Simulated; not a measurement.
input.yaml

```yaml
crystal:
  lattice:
    - [0.0, 1.7586830467, 1.7586830467]
    - [1.7586830467, 0.0, 1.7586830467]
    - [1.7586830467, 1.7586830467, 0.0]
  atoms:
    - { symbol: Co, position: [0.0, 0.0, 0.0], spin: 1.593 }
hamiltonian:
  xc: lda
  pseudopotentials:
    kind: paw
    paw:
      Co: "pseudopotentials/Co.paw"
basis:
  ecutwfc: 420
  fft_grid_basis: typed
kpoints:
  mp_grid: { grid: [18, 18, 18], shift: [0, 0, 0] }
magnetization:
  spin_polarized: true
scf:
  occupations: { method: fermi_dirac, width: 0.05 }
  lower_state_search: "off"
output:
  stress: true
  write_density: true
  write_potential: true
  elf: true
  volumetric_format: npy
```

Terminal output

```
Warning: the record states the generating functional pbe (its physics header spells it `PBE`), which answers neither for hamiltonian.xc's functional nor for the lda family's — results may be inconsistent (PPs are generated against a specific XC)
Engine: dft, aarch64-unknown-linux-gnu
Pseudopotentials: kind: paw
Pseudopotential: Co, paw, valence charge 17, recommended cutoff 420 eV (normal) 
Functional definition: SPW92
  exchange = slater_x
  correlation = pw_c
Crystal: 1 atoms, lattice volume = 10.879 Å³
Basis set: ecut = 420 eV, 181 PW (Γ)
Bands: 14, of which v1, the nominal top of the filled ones, is band 9 counted from 1 (8 counted from 0)
Symmetry: 48 space group operations
Space group: Fm-3m (ITA 225), of the structure as read, at distance tolerance 2.2e-5 Å
Magnetic group: BNS 225.116 (UNI 1618), of the structure as read, at distance tolerance 2.2e-5 Å
k-points: 195 of 5832
Non-local potential: Co, projectors of the file, l = 0: 3, l = 1: 2, l = 2: 3, l = 3: 1
PAW form: soft (Blöchl's): semilocal exchange-correlation on the pseudo side does not see the compensation charge
PAW frozen core: Co, regenerated for the run's functional, and the local potential with it (the file was generated under x = pbe(κ = 0.804, μ = 0.2195149727645171), c = pbe(β = 0.06672455060314922))
PAW one-centre angular grid: Co, 590 points (default); XC on 64 Gauss nodes
Initial density: superposition of atomic densities (chi_scale 0.1, normalization cell)
Starting moments: Σ|m| = 1.593 μB on 1 of 1 site
Initial wavefunctions: pseudopotential atomic-orbital guess
Functional: x = slater, c = lda
iter 1 solved again at ethr=1.41e-3 eV; its pass at ethr=3.10e-3 eV (dr2=2.39e-1 eV) is discarded
SCF iter   1: F=—  HF=-5062.691503 eV  |F-HF|=—  |Δ(HF+E_count)|=         —  Δρ=7.34e-2 (↑1.39e-2 ↓7.34e-2)  dr2=2.39e-1  dr2_m=1.66e-1  M=1.570 μB ∫|m|=1.595 μB  β_m=1.00  ethr=1.41e-3  ⟨swp⟩=1.0  Hψ=35791  notcnv=0
SCF iter   2: F=—  HF=-5062.629513 eV  |F-HF|=—  |Δ(HF+E_count)|=   6.20e-2  Δρ=1.50e-2 (↑1.50e-2 ↓6.10e-3)  dr2=1.05e-2  dr2_m=9.47e-3  M=1.574 μB ∫|m|=1.642 μB  β_m=1.00  ethr=1.41e-3  ⟨swp⟩=2.6  Hψ=9474  notcnv=0
SCF iter   3: F=—  HF=-5062.647831 eV  |F-HF|=—  |Δ(HF+E_count)|=   1.83e-2  Δρ=7.54e-3 (↑2.83e-3 ↓7.54e-3)  dr2=3.12e-3  dr2_m=1.44e-3  M=1.587 μB ∫|m|=1.665 μB  β_m=1.00  ethr=6.19e-5  ⟨swp⟩=2.0  Hψ=11117  notcnv=0  defer=62
SCF iter   4: F=—  HF=-5062.666814 eV  |F-HF|=—  |Δ(HF+E_count)|=   1.90e-2  Δρ=3.30e-3 (↑3.30e-3 ↓5.00e-4)  dr2=7.37e-4  dr2_m=2.41e-4  M=1.592 μB ∫|m|=1.676 μB  β_m=1.00  ethr=1.84e-5  ⟨swp⟩=2.0  Hψ=10763  notcnv=0  defer=76
SCF iter   5: F=—  HF=-5062.681410 eV  |F-HF|=—  |Δ(HF+E_count)|=   1.46e-2  Δρ=2.45e-3 (↑2.45e-3 ↓5.09e-4)  dr2=2.72e-4  dr2_m=1.95e-4  M=1.596 μB ∫|m|=1.685 μB  β_m=0.30  ethr=4.34e-6  ⟨swp⟩=2.2  Hψ=6218  notcnv=0  defer=76
Mixer restart at iter 5: flushing history
spin-set hold released at iteration 5 (site moments contracting): the magnetisation degrees of freedom join the quasi-Newton model from the next iteration; the mixer history was flushed
SCF iter   6: F=—  HF=-5062.690057 eV  |F-HF|=—  |Δ(HF+E_count)|=   8.65e-3  Δρ=2.18e-3 (↑2.18e-3 ↓1.48e-3)  dr2=3.43e-5  dr2_m=3.28e-4  M=1.600 μB ∫|m|=1.690 μB  β_m=0.65  ethr=1.60e-6  ⟨swp⟩=2.1  Hψ=6898  notcnv=0  defer=76
SCF iter   7: F=—  HF=-5062.699407 eV  |F-HF|=—  |Δ(HF+E_count)|=   9.35e-3  Δρ=3.79e-3 (↑3.79e-3 ↓1.07e-3)  dr2=1.31e-3  dr2_m=1.97e-4  M=1.608 μB ∫|m|=1.708 μB  β_m=0.59  ethr=2.02e-7  ⟨swp⟩=3.1  Hψ=10741  notcnv=0  defer=76
SCF iter   8: F=—  HF=-5062.699179 eV  |F-HF|=—  |Δ(HF+E_count)|=   2.28e-4  Δρ=2.33e-3 (↑3.16e-4 ↓2.33e-3)  dr2=3.77e-4  dr2_m=1.14e-4  M=1.610 μB ∫|m|=1.709 μB  β_m=0.60  ethr=2.02e-7  ⟨swp⟩=2.7  Hψ=10906  notcnv=0  defer=76
SCF iter   9: F=—  HF=-5062.699140 eV  |F-HF|=—  |Δ(HF+E_count)|=   3.88e-5  Δρ=8.80e-4 (↑7.91e-5 ↓8.80e-4)  dr2=4.46e-5  dr2_m=2.00e-5  M=1.610 μB ∫|m|=1.710 μB  β_m=0.80  ethr=2.02e-7  ⟨swp⟩=2.3  Hψ=9127  notcnv=0  defer=76
SCF iter  10: F=—  HF=-5062.699137 eV  |F-HF|=—  |Δ(HF+E_count)|=   3.07e-6  Δρ=1.76e-4 (↑1.90e-5 ↓1.76e-4)  dr2=2.03e-6  dr2_m=7.00e-7  M=1.610 μB ∫|m|=1.711 μB  β_m=0.85  ethr=2.02e-7  ⟨swp⟩=1.8  Hψ=6845  notcnv=0  defer=76
iter 11 met the thresholds in force, and the SCF goes on: an eigenvalue changes by 0.72 meV, over its tolerance of 0.50 meV (output.eigenvalues, Limitations)
SCF iter  11: F=-5062.699137 eV  HF=-5062.699137 eV  |F-HF|=1.19e-8  |Δ(HF+E_count)|=   1.92e-7  Δρ=1.61e-5 (↑1.43e-6 ↓1.61e-5)  dr2=1.58e-8  dr2_m=7.06e-9  M=1.610 μB ∫|m|=1.711 μB  β_m=0.93  ethr=5.88e-10  ⟨swp⟩=7.0  Hψ=30577  notcnv=0
SCF iter  12: F=-5062.699137 eV  HF=-5062.699137 eV  |F-HF|=1.04e-10  |Δ(HF+E_count)|=  9.84e-10  Δρ=1.24e-6 (↑3.53e-7 ↓1.24e-6)  dr2=1.34e-10  dr2_m=2.11e-11  M=1.610 μB ∫|m|=1.711 μB  ethr=9.29e-11  ⟨swp⟩=4.9  Hψ=24407  notcnv=0
SCF 1 converged in 12 iterations: F = -5062.699137 eV  dr2 = 1.34e-10
SCF converged after 12 iterations
an eigenvalue changed by more than its tolerance at an iteration that met the thresholds in force, so the SCF went on 1 time: the last check found none over its tolerance
Magnetization: 1.6097 μB (9.3049 up, 7.6951 down)
Absolute magnetization: 1.7113 μB (∫|ρ↑−ρ↓|, with the PAW one-centre terms)
Spin contamination: 0.0184 ħ² per cell (⟨S²⟩ above its minimum at these occupations)
Per-site moments (μB) at R_I (Å): [(1.656579255539312, 1.025950784330495)]
Free energy (F): -5062.699137 eV
Harris-Foulkes:  -5062.699137 eV  (|F-HF|=1.04e-10)
Internal energy: -5062.690038 eV  (E = F + TS)
E sigma→0 (E₀):  -5062.694588 eV
Entropy (-TS):   -0.009098 eV (-9.098 meV/atom)
Fermi energy:    18.237922 eV
--- Per-component energies (eV) ---
  E_band       = -248.100154
  E_kinetic    = 453.608961
  E_local      = -2840.094165  (includes V_loc(G=0)·N_el)
  E_nonlocal   = 459.174425
  E_hartree    = 1186.044069
  E_xc         = -157.480806
  E_vxc        = -204.440047  (∫ρ·V_xc dr)
  E_paw        = -1452.119359  (= ΣΔE_a)
  E_vpaw       = -488.438311  (= ΣTr[D̂ρ^β])
  E_aug_tail   = 0.000041  (compensation charges beyond the density's cutoff)
  E_ewald      = -2712.241454
  E_core_change = 0.418251  (= ΣΔE_core)
  E_smearing   = -0.009098  (= −TS)
  E_closure    = -0.000000  (closes the sum)
  Σ components = -5062.699137   (vs F -5062.699137, Δ=0.00e0)
--- Stress (GPa, compression-positive) ---
      -17.679414       0.000000      -0.000000
        0.000000     -17.679414      -0.000000
       -0.000000       0.000000     -17.679414
  P = ⅓ Tr σ = -17.6794 GPa (-176.794 kbar)
--- Band table (eV; the first three rows and the last of 390) ---
  k-point 0 ↑: bands = ["-77.0089", "-40.4747", "-40.4747", "-40.4747", "9.1396", "15.6096", "15.6096", "15.6096", "16.7442", "16.7442", "41.0313", "45.2383", "45.2383", "45.2383"]
  k-point 1 ↑: bands = ["-77.0072", "-40.4848", "-40.4761", "-40.4761", "9.2625", "15.5738", "15.6400", "15.6400", "16.7308", "16.7308", "40.7647", "43.7601", "45.0024", "45.0024"]
  k-point 2 ↑: bands = ["-77.0024", "-40.5136", "-40.4801", "-40.4801", "9.6249", "15.4778", "15.7187", "15.7187", "16.7039", "16.7039", "39.3174", "42.4093", "44.5159", "44.5159"]
  k-point 194 ↓: bands = ["-74.9864", "-38.8304", "-38.7950", "-38.7135", "15.1267", "15.8748", "16.4534", "18.3864", "19.6034", "25.9541", "27.5898", "29.1015", "30.2592", "46.7752"]
```

Cost: the run behind this took 4.6 s (wall time) on 2 threads (processor not recorded). The program was a development build.
